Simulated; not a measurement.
All numbers below come from an electronic-structure code, DFT PBE, scalar-relativistic, plane waves, PAW. All cells share a 420 eV cutoff and Γ-centred k meshes spaced at most about 0.3 Å⁻¹ (about 0.25 or finer for metals, 2π included). Spin is collinear.

Temperature and zero-point effects are left out.

Two forms of Al3VN4 were relaxed alike.

A. (parallel moments up to 1.0 μB)

```
Al V N
1.0
     4.10505    0.00000    0.00000
     0.00000    4.10505    0.00000
     0.00000    0.00000    4.10505
Al V N
3 1 4
Cartesian
  2.0525 0.0000 0.0000
  0.0000 0.0000 2.0525
  0.0000 2.0525 0.0000
  2.0525 2.0525 2.0525
  0.0000 2.0525 2.0525
  2.0525 2.0525 0.0000
  0.0000 0.0000 0.0000
  2.0525 0.0000 2.0525
```

B. (parallel moments up to 0.7 μB)

```
Al V N
1.0
     2.86552    0.00000    0.00000
     0.00000    2.86552    0.00000
     0.00000    0.00000    8.37774
Al V N
3 1 4
Cartesian
  0.0000 0.0000 6.3189
  1.4328 1.4328 0.0000
  0.0000 0.0000 2.0588
  1.4328 1.4328 4.1889
  0.0000 0.0000 0.0000
  1.4328 1.4328 2.0378
  0.0000 0.0000 4.1889
  1.4328 1.4328 6.3399
```

Question: Which arrangement of the elements on these sites is preferred, and by what margin?

Answer: B is lower, by 46 meV/atom. The two share one framework of sites and differ in which element sits where. A has Al and V ordered on rock salt sites, space group Pm-3m (No. 221), 8.6 Å³/atom and no gap on its mesh; B has Al and V ordered on rock salt sites, space group P4/mmm (No. 123), 8.6 Å³/atom and no gap. Counting N atoms around Al and V (those within 1.25 times the shortest such distance or 1.15 times the sum of covalent radii), A and B both have Al 6, V 6. In A, around Al lie 6 N at 2.05 Å, 4 V at 2.90 Å and 8 Al at 2.90 Å; V has 6 N at 2.05 Å and 12 Al at 2.90 Å; around N on a site of symmetry 4/mmm lie 2 V at 2.05 Å and 4 Al at 2.05 Å; 1 more site not described. In B, around Al on a site of symmetry 4mm lie 6 N at 2.03–2.13 Å, 8 Al at 2.87–2.89 Å and 4 V at 2.94 Å; around V lie 4 N at 2.03 Å, 2 N at 2.15 Å, 4 V at 2.87 Å and 8 Al at 2.94 Å; N on a site of symmetry 4/mmm has 6 Al at 2.03–2.06 Å; 3 more sites not described. Both come from invented guesses.

Another magnetic order may lie lower. Cells relaxed within their symmetry can be saddle points.
